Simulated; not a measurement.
Crystal: PtRh.

```xyz
2
Lattice="0.0000 2.5833 2.5833 2.5833 0.0000 2.5833 2.5833 2.5833 0.0000" Properties=species:S:1:pos:R:3 pbc="T T T"
Rh    2.5833    2.5833    2.5833
Pt    0.0000    0.0000    0.0000
```

The cell was built by a generator and needn't be a form met in nature.

- Program: an electronic-structure code
- Task: relaxation of cell and atoms
- Functional: RPBE
- Potentials or basis: built-in PAW
- Cutoff: 420 eV (not typed: the program's choice for these potentials)
- k mesh: 9 × 9 × 9
- Occupations: fermi-dirac, width 0.05 eV
- Spin: no spin polarisation

At the start: volume 17.24 Å³/atom.

Where does the relaxation end?

It ends after 5 steps and the volume is 17.62 Å³/atom (+2.2 %); space group Fm-3m (No. 225, to 0.05 Å).

Step by step:
```csv
step,energy change (eV),largest force (eV/Å),volume (Å³)
1,0.0000,0.0000,34.48
2,-0.0028,0.0000,35.86
3,-0.0086,0.0000,35.27
4,-0.0086,0.0000,35.24
5,-0.0090,0.0000,35.24
```

Final structure:
```
Rh Pt
1.0
     0.00000    2.60225    2.60225
     2.60225    0.00000    2.60225
     2.60225    2.60225    0.00000
Rh Pt
1 1
Direct
  0.50000 0.50000 0.50000
  0.00000 0.00000 0.00000
```

Caveat: the plane-wave basis is chosen anew once the cell has moved, so the energies of steps on either side of that aren't comparable; the PAW data sets come from PBE, with cores solved anew for the run's functional, which leaves a small shift of forces and pressure.

Time and hardware: the RPBE cell relaxation behind this (2 atoms in its input) took 3.4 s on 2 threads of Intel Xeon Platinum 8488C (Sapphire Rapids), with a peak memory of 0.4 GiB. The command was `dft run input.yaml --threads 2 --pin off --max-ram 5632MiB --backend cpu --events-out ev --progress --plain --runs-dir out`. The host was shared with other jobs. The program was a development build.
